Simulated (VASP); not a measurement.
# Rh (an interface model) in VASP: a series of runs

The runs below take Rh (an interface model) through relaxation of the atoms, single point, with PBE.

All numbers are computed with VASP 6.6.1; they aren't measurements. Logs are shortened: lines on timing, memory, paths and dates and some standing lists are left out, and cuts for length are marked.

### Step 1. Starting point

The cell holds a interface, 11 atoms: a = 2.708 Å, b = 2.708 Å, c = 24.319 Å, α = 90.00°, β = 90.00°, γ = 120.00°.

The cell was built by a generator and needn't be a form met in nature.

### Step 2. Relaxation of the atoms, PBE

File INCAR:

```
SYSTEM = Rh
PREC     = Accurate       ! precision mode
ENCUT    = 520            ! plane-wave cutoff, eV
EDIFF    = 1E-6           ! SCF threshold, eV
ISMEAR   = 1              ! smearing method
SIGMA    = 0.1            ! smearing width, eV
LREAL    = .FALSE.        ! projectors in reciprocal space
LASPH    = .TRUE.         ! aspherical terms in the spheres
NELM     = 120            ! most SCF steps
ALGO     = Fast           ! electronic algorithm
ISIF     = 2              ! what is computed and relaxed
LWAVE    = .FALSE.        ! write WAVECAR
LCHARG   = .FALSE.        ! write CHGCAR
GGA      = PE             ! functional
IBRION   = 2              ! ionic algorithm
NSW      = 90             ! ionic steps
EDIFFG   = -0.01          ! ionic threshold
KPAR     = 4
```

File KPOINTS:

```
regular mesh
0
G
  20 20 4
  0 0 0
```

File POSCAR:

```
Rh
1.0
    2.7076391100      0.0000000000      0.0000000000
   -1.3538195600      2.3448842800      0.0000000000
    0.0000000000      0.0000000000     24.3185548900
Rh
11
Direct
    0.0000000000      0.0000000000      0.0000000000
    0.3333330000      0.6666670000      0.0909091100
    0.6666670000      0.3333330000      0.1818182100
    0.0000000000      0.0000000000      0.2727273200
    0.3333330000      0.6666670000      0.3636364200
    0.6666670000      0.3333330000      0.4545455300
    0.0000000000      0.0000000000      0.5454546400
    0.3333330000      0.6666670000      0.6363637400
    0.6666670000      0.3333330000      0.7272728500
    0.0000000000      0.0000000000      0.8181819500
    0.3333330000      0.6666670000      0.9090910600
```

Potentials or basis: VASP PAW PBE potentials, release 64 (Rh_pv).

The run is started by

```console
cat potpaw_PBE.64/Rh_pv/POTCAR > POTCAR
mpirun -np 4 vasp_std > vasp.out
```

OUTCAR:

```text
SYSTEM = Rh
   PREC = Accurate
   ENCUT = 520
   EDIFF = 1E-6
   ISMEAR = 1
   LREAL = .FALSE.
   LASPH = .TRUE.
   NELM = 120
   ISIF = 2
   GGA = PE
   IBRION = 2
   NSW = 90
   EDIFFG = -0.01

 ion  position               nearest neighbor table
   1  0.000  0.000  0.000-  11 2.71  11 2.71  11 2.71   2 2.71   2 2.71   2 2.71
   2  0.333  0.667  0.091-   3 2.71   3 2.71   1 2.71   1 2.71   1 2.71   3 2.71
   3  0.667  0.333  0.182-   2 2.71   2 2.71   4 2.71   4 2.71   4 2.71   2 2.71
   4  0.000  0.000  0.273-   5 2.71   3 2.71   5 2.71   5 2.71   3 2.71   3 2.71
   5  0.333  0.667  0.364-   4 2.71   6 2.71   6 2.71   4 2.71   4 2.71   6 2.71
   6  0.667  0.333  0.455-   5 2.71   7 2.71   5 2.71   7 2.71   7 2.71   5 2.71
   7  0.000  0.000  0.545-   8 2.71   6 2.71   8 2.71   8 2.71   6 2.71   6 2.71
   8  0.333  0.667  0.636-   7 2.71   9 2.71   9 2.71   7 2.71   7 2.71   9 2.71
   9  0.667  0.333  0.727-  10 2.71   8 2.71   8 2.71  10 2.71  10 2.71   8 2.71
  10  0.000  0.000  0.818-   9 2.71  11 2.71   9 2.71   9 2.71  11 2.71  11 2.71
  11  0.333  0.667  0.909-   1 2.71   1 2.71   1 2.71  10 2.71  10 2.71  10 2.71

  LATTYP: Found a hexagonal cell.
 ALAT       =     2.7076391100
 C/A-ratio  =     8.9814609341

  Lattice vectors:

 A1 = (   2.7076391100,   0.0000000000,   0.0000000000)
 A2 = (  -1.3538195600,   2.3448842800,   0.0000000000)
 A3 = (   0.0000000000,   0.0000000000,  24.3185548900)

Analysis of symmetry for initial positions (statically):
=====================================================================
 Subroutine PRICEL returns:
 Original cell was already a primitive cell.

 Routine SETGRP: Setting up the symmetry group for a
 hexagonal supercell.

 Subroutine GETGRP returns: Found 12 space group operations
 (whereof  6 operations were pure point group operations)
 out of a pool of 24 trial point group operations.

The static configuration has the point symmetry C_3v.
 The point group associated with its full space group is D_3d.

Analysis of symmetry for dynamics (positions and initial velocities):
=====================================================================
 Subroutine PRICEL returns:
 Original cell was already a primitive cell.

 Routine SETGRP: Setting up the symmetry group for a
 hexagonal supercell.

 Subroutine GETGRP returns: Found 12 space group operations
 (whereof  6 operations were pure point group operations)
 out of a pool of 24 trial point group operations.

The dynamic configuration has the point symmetry C_3v.
 The point group associated with its full space group is D_3d.

 Subroutine INISYM returns: Found 12 space group operations
 (whereof  6 operations are pure point group operations),
 and found     1 'primitive' translations

----------------------------------------------------------------------------------------

                                     Primitive cell

  volume of cell :     154.4009

  direct lattice vectors                    reciprocal lattice vectors
     2.707639110  0.000000000  0.000000000     0.369325438  0.213230139  0.000000000
    -1.353819560  2.344884280  0.000000000     0.000000000  0.426460277  0.000000000
     0.000000000  0.000000000 24.318554890     0.000000000  0.000000000  0.041120864

  length of vectors
     2.707639110  2.707639135 24.318554890     0.426460281  0.426460277  0.041120864

  position of ions in fractional coordinates (direct lattice)
     0.000000000  0.000000000  0.000000000
     0.333333000  0.666667000  0.090909110
     0.666667000  0.333333000  0.181818210
     0.000000000  0.000000000  0.272727320
     0.333333000  0.666667000  0.363636420
     0.666667000  0.333333000  0.454545530
     0.000000000  0.000000000  0.545454640
     0.333333000  0.666667000  0.636363740
     0.666667000  0.333333000  0.727272850
     0.000000000  0.000000000  0.818181950
     0.333333000  0.666667000  0.909091060

  ion indices of the primitive-cell ions
   primitive index   ion index
                 1           1
                 2           2
                 3           3
                 4           4
                 5           5
                 6           6
                 7           7
                 8           8
                 9           9
                10          10
                11          11

----------------------------------------------------------------------------------------

 KPOINTS: regular mesh

Automatic generation of k-mesh.
 Grid dimensions read from file:
 generate k-points for:   20   20    4

 Generating k-lattice:

  Cartesian coordinates                     Fractional coordinates (reciprocal lattice)
     0.018466272  0.010661507  0.000000000     0.050000000  0.000000000  0.000000000
     0.000000000  0.021323014  0.000000000     0.000000000  0.050000000  0.000000000
     0.000000000  0.000000000  0.010280216     0.000000000  0.000000000  0.250000000

  Length of vectors
     0.021323014  0.021323014  0.010280216

  Shift w.r.t. Gamma in fractional coordinates (k-lattice)
     0.000000000  0.000000000  0.000000000

 Subroutine IBZKPT returns following result:
 ===========================================

 Found    165 irreducible k-points:

 Following reciprocal coordinates:
            Coordinates               Weight
  0.000000  0.000000  0.000000      1.000000
  0.050000  0.000000  0.000000      6.000000
  0.100000 -0.000000  0.000000      6.000000
  0.150000  0.000000  0.000000      6.000000
  0.200000 -0.000000  0.000000      6.000000
  0.250000 -0.000000  0.000000      6.000000
[... 16 lines left out ...]
  0.200000  0.100000  0.000000     12.000000
  0.250000  0.100000  0.000000     12.000000
 [... further k-points ...]
   k-points           NKPTS =    165   k-points in BZ     NKDIM =    165   number of bands    NBANDS=     99
   number of dos      NEDOS =    301   number of ions     NIONS =     11
   total plane-waves  NPLWV =  76800
   dimension x,y,z NGX =    20 NGY =   20 NGZ =  192
   dimension x,y,z NGXF=    40 NGYF=   40 NGZF=  384
   ions per type =              11
   NGX,Y,Z   is equivalent  to a cutoff of  12.28, 12.28, 13.13 a.u.
   NGXF,Y,Z  is equivalent  to a cutoff of  24.56, 24.56, 26.25 a.u.
 SYSTEM =  Rh
   PREC   = accura    normal or accurate (medium, high low for compatibility)
   ISTART =      0    job   : 0-new  1-cont  2-samecut
   ICHARG =      2    charge: 1-file 2-atom 10-const
   ISPIN  =      1    spin polarized calculation?
   LNONCOLLINEAR =      F non collinear calculations
   LSORBIT =      F    spin-orbit coupling
   LASPH  =      T    aspherical Exc in radial PAW
   ENCUT  =  520.0 eV  38.22 Ry    6.18 a.u.   5.03  5.03 45.22*2*pi/ulx,y,z
   NELM   =    120;   NELMIN=  2; NELMDL= -5     # of ELM steps
   EDIFF  = 0.1E-05   stopping-criterion for ELM
   LREAL  =      F    real-space projection
   EDIFFG = -.1E-01   stopping-criterion for IOM
   NSW    =     90    number of steps for IOM
   IBRION =      2    ionic relax: 0-MD 1-quasi-New 2-CG
   NFREE  =      1    steps in history (QN), initial steepest desc. (CG)
   ISIF   =      2    stress and relaxation
   ISYM   =      2    0-nonsym 1-usesym 2-fastsym
   POTIM  = 0.5000    time-step for ionic-motion
   TEBEG  =    0.0;   TEEND  =   0.0 temperature during run
   PSTRESS=    0.0 pullay stress
   NELECT =     165.0000    total number of electrons
   NUPDOWN=      -1.0000    fix difference up-down
   EMIN   =  10.00;   EMAX   =-10.00  energy-range for DOS
   EFERMI =   0.00;   METHOD = LEGACY
   ISMEAR =     1;   SIGMA  =   0.10  broadening in eV -4-tet -1-fermi 0-gaus
   EFERMI_NEDOS =   21; number of points for ismear=-14 and -15
   IALGO  =     68    algorithm
   IMIX   =      4    mixing-type and parameters
     AMIX     =   0.40;   BMIX     =  1.00
     AMIX_MAG =   1.60;   BMIX_MAG =  1.00
  volume/ion in A,a.u.               =      14.04        94.72
  Fermi-wavevector in a.u.,A,eV,Ry     =   1.673733  3.162897 38.115115  2.801382
  Thomas-Fermi vector in A             =   2.758652
   LORBIT       =      0    0 simple, 1 ext, 2 COOP (PROOUT), +10 PAW based schemes
   GGA     = PE    functional components
   LHFCALC =     F    Hartree Fock is set to
   AEXX    =    0.0000 exact exchange contribution
   IVDW    =     0    specifies the selected vdW correction
   LEPSILON=     F    determine dielectric tensor
   LRPA    =     F    only Hartree local field effects (RPA)
 conjugate gradient relaxation of ions
 non-spin polarized calculation
 RMM-DIIS sequential band-by-band and
 Methfessel and Paxton  Order N= 1 SIGMA  =   0.10
  energy-cutoff  :      520.00
  volume of cell :      154.40
 maximum number of plane-waves:      4209
   NGX = 11   NGY = 11   NGZ = 91

--------------------------------------- Ionic step        1  -------------------------------------------

 number of electron     164.9999996 magnetization

 Free energy of the ion-electron system (eV)
  ---------------------------------------------------
  ext. energy  EPLUGINS =         0.00000000
  ---------------------------------------------------
  free energy    TOTEN  =       -79.76810010 eV

  energy without entropy =      -79.76977474  energy(sigma->0) =      -79.76865831

------------------------ aborting loop because EDIFF is reached ----------------------------------------

  FORCE on cell =-STRESS in cart. coord.  units (eV):
  Direction    XX          YY          ZZ          XY          YZ          ZX
  --------------------------------------------------------------------------------------
  -------------------------------------------------------------------------------------
  Total        0.3114722      0.3114722      0.2127119     -0.0000000      0.0000000      0.0000000
  in kB        3.2320633      3.2320634      2.2072547     -0.0000000      0.0000000      0.0000000
  external PRESSURE =       2.8904605 kB  Pullay stress =       0.0000000 kB
[... 165 lines left out ...]
  energy  without entropy=      -79.7708513119  energy(sigma->0) =      -79.76972972

--------------------------------------- Ionic step        5  -------------------------------------------

 number of electron     164.9999996 magnetization

 Free energy of the ion-electron system (eV)
  ---------------------------------------------------
  ext. energy  EPLUGINS =         0.00000000
  ---------------------------------------------------
  free energy    TOTEN  =       -79.76923522 eV

  energy without entropy =      -79.77090949  energy(sigma->0) =      -79.76979331

 E-fermi :  11.5382     XC(G=0): -13.8982

 val. band max:       11.5381171068   @ k =   0.3500   0.3000   0.5000
 cond. band min:      11.5388662964   @ k =   0.1000   0.1000   0.5000
 fundamental gap:      0.0007491895
 Fermi energy:        11.5382286805

 k-point     1 :       0.0000    0.0000    0.0000
  band No.  band energies     occupation
      1     -35.4920      2.00000
      2     -35.4770      2.00000
      3     -35.3922      2.00000
      4     -35.3719      2.00000
      5     -35.2113      2.00000
      6     -35.2077      2.00000
[... 2317 lines left out ...]
     93      12.1543     -0.00000
     94      13.1215     -0.00000

 [... further k-points ...]

 [bands above 94 left out]

------------------------ aborting loop because EDIFF is reached ----------------------------------------

  FORCE on cell =-STRESS in cart. coord.  units (eV):
  Direction    XX          YY          ZZ          XY          YZ          ZX
  --------------------------------------------------------------------------------------
  -------------------------------------------------------------------------------------
  Total        0.3050145      0.3050145      0.2389399     -0.0000000      0.0000000      0.0000000
  in kB        3.1650540      3.1650541      2.4794155     -0.0000000      0.0000000      0.0000000
  external PRESSURE =       2.9365079 kB  Pullay stress =       0.0000000 kB
[... 26 lines left out ...]
  FREE ENERGIE OF THE ION-ELECTRON SYSTEM (eV)
  ---------------------------------------------------
  free  energy   TOTEN  =       -79.7692352208 eV

  energy  without entropy=      -79.7709094853  energy(sigma->0) =      -79.76979331

 reached required accuracy - stopping structural energy minimisation
```

Run time: 51 min. Hardware: 4 MPI ranks of Intel Xeon Platinum 8259CL at 2.50GHz (Skylake/Cascade Lake), shared host; peak memory 1.4 GiB.

Results:

| Property | Result |
| --- | --- |
| Free energy | -79.7692 eV |
| Energy gained by relaxing | 0.1 meV/atom |
| Ionic steps | 5 |
| Pressure after relaxing | 0.3 GPa |
| Largest force after relaxing | 0.010 eV/Å |
| Band gap on the k mesh | none (metal or under the smearing width) |

Forces on the atoms (eV/Å):
```
Rh   0.000  0.000  0.003
Rh   0.000  0.000  0.010
Rh   0.000  0.000  0.006
Rh   0.000  0.000 -0.003
Rh   0.000  0.000 -0.002
Rh   0.000  0.000  0.000
Rh   0.000  0.000  0.002
Rh   0.000  0.000  0.003
Rh   0.000  0.000 -0.006
Rh   0.000  0.000 -0.010
Rh   0.000  0.000 -0.003
```

Step by step:
```csv
step,energy change (eV),largest force (eV/Å),pressure (GPa)
1,0.0000,0.1290,0.29
2,-0.0010,0.0261,0.29
3,-0.0011,0.0268,0.29
4,-0.0011,0.0283,0.29
5,-0.0011,0.0097,0.29
```

Final structure:
```yaml
crystal:
  lattice:
    - [2.70764, 0.00000, 0.00000]
    - [-1.35382, 2.34488, 0.00000]
    - [0.00000, 0.00000, 24.31855]
  atoms:
    - { symbol: Rh, position: [0.00000, 0.00000, 0.00033] }
    - { symbol: Rh, position: [0.33333, 0.66667, 0.09102] }
    - { symbol: Rh, position: [0.66667, 0.33333, 0.18171] }
    - { symbol: Rh, position: [0.00000, 0.00000, 0.27272] }
    - { symbol: Rh, position: [0.33333, 0.66667, 0.36362] }
    - { symbol: Rh, position: [0.66667, 0.33333, 0.45455] }
    - { symbol: Rh, position: [0.00000, 0.00000, 0.54547] }
    - { symbol: Rh, position: [0.33333, 0.66667, 0.63637] }
    - { symbol: Rh, position: [0.66667, 0.33333, 0.72738] }
    - { symbol: Rh, position: [0.00000, 0.00000, 0.81807] }
    - { symbol: Rh, position: [0.33333, 0.66667, 0.90876] }
```

Levels at points of the mesh, in eV from the Fermi level:
```
           k point  band 78  band 79  band 80  band 81  band 82  band 83  band 84  band 85
(0.00, 0.00, 0.00)    -1.03    -1.03    -1.02    -1.02    -0.98    -0.98    -0.98    -0.98
(0.50, 0.00, 0.00)     0.55     0.58     0.59     0.64     0.65     0.72     0.72     0.72
(0.00, 0.00, 0.50)    -1.04    -1.03    -1.03    -0.98    -0.98    -0.85    -0.85    -0.82
(0.50, 0.00, 0.50)     0.56     0.56     0.61     0.61     0.68     0.69     0.74     0.77
```

(Part 1 of 2 ends here.)
